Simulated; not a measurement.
Runs of the program on GePd. The structure is cubic, space group Pm-3m (No. 221). The conventional cell has a = 3.172 Å, b = 3.172 Å, c = 3.172 Å, α = 90.00°, β = 90.00°, γ = 90.00°. Around Ge (site symmetry m-3m) lie 8 Pd at 2.75 Å. Pd (site symmetry m-3m) is surrounded by 8 Ge at 2.75 Å. The cell was built by a generator and needn't be a form met in nature.

```csv
level,gap on the mesh (eV),pressure (GPa)
PBEsol,none,(b)
BLYP,none,9.3
LDA,none,-9.6
RPBE,none,3.4
revPBE,none,(a)
```

Alike in all rows: task band structure; potentials or basis built-in PAW; no spin polarisation; cell as given; k mesh 8 × 8 × 8; cutoff (eV) 420; smearing fermi-dirac 0.05 eV.

Estimate the missing entries.

(a) 2.5; (b) -6.1.

Caveats: the PAW data sets come from PBE, with cores solved anew for the run's functional, which leaves a small shift of forces and pressure.

A k mesh can miss the band edges, and the runs leave out spin-orbit coupling on Ge, Pd.

A gap of «none» marks a metal or a gap under the smearing width.

Runs at the PBE level aren't shown here.

Wall-clock times with 2 atoms in the input: PBEsol band structure, 1.3 s; RPBE band structure, 1.3 s; BLYP band structure, 1.4 s; LDA band structure, 1.6 s; revPBE band structure, 1.6 s. They ran on 2 threads of Arm Neoverse V2. This isn't a like-for-like benchmark. The hosts were shared, so the times are rough. The program was a development build.
